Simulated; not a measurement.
The system is WC.

```
CELL_PARAMETERS angstrom
1.64035 -2.11804 0.00000
1.64035 2.11804 0.00000
0.00000 0.00000 4.30942
ATOMIC_POSITIONS crystal
W 0.50000 0.50000 0.50000
C 0.00000 0.00000 0.00000
```

The cell was built by a generator and needn't be a form met in nature.

Program: an electronic-structure code. Alike in all runs: potentials or basis built-in PAW; cell as given.

**Question.** Order these runs on this cell by their pressure, lowest first.
A. level r2SCAN; spin SOC, no magnetisation; k mesh 7 × 7 × 5; cutoff (eV) 500; smearing fermi-dirac 0.05 eV; points for each segment of the path 14
B. level PBEsol; spin off; k mesh 10 × 10 × 6; cutoff (eV) 420; smearing fermi-dirac 0.05 eV; points for each segment of the path 14
C. level PBE; spin off; k mesh 10 × 10 × 6; cutoff (eV) 420; smearing gaussian 0.017 eV
D. level LDA; spin SOC, no magnetisation; k mesh 7 × 7 × 5; cutoff (eV) 420; smearing fermi-dirac 0.05 eV; points for each segment of the path 14

**Answer.** D (-39.5 GPa), B (-37.9 GPa), A (-34.0 GPa), C (-32.1 GPa).

Caveats: the pressure on the cell as given is tens of GPa; the PAW data sets come from PBE, with cores solved anew for the run's functional, which leaves a small shift of forces and pressure (some runs).

Wall-clock times with 2 atoms in the input: PBE single point, 1.1 s; PBEsol band structure, 2.6 s; LDA band structure with spin-orbit coupling, 9.4 s; r2SCAN band structure with spin-orbit coupling, 20 s. They ran on 2 threads of Arm Neoverse V1 or Arm Neoverse V2. This isn't a like-for-like benchmark. The hosts were shared, and the program was a development build.
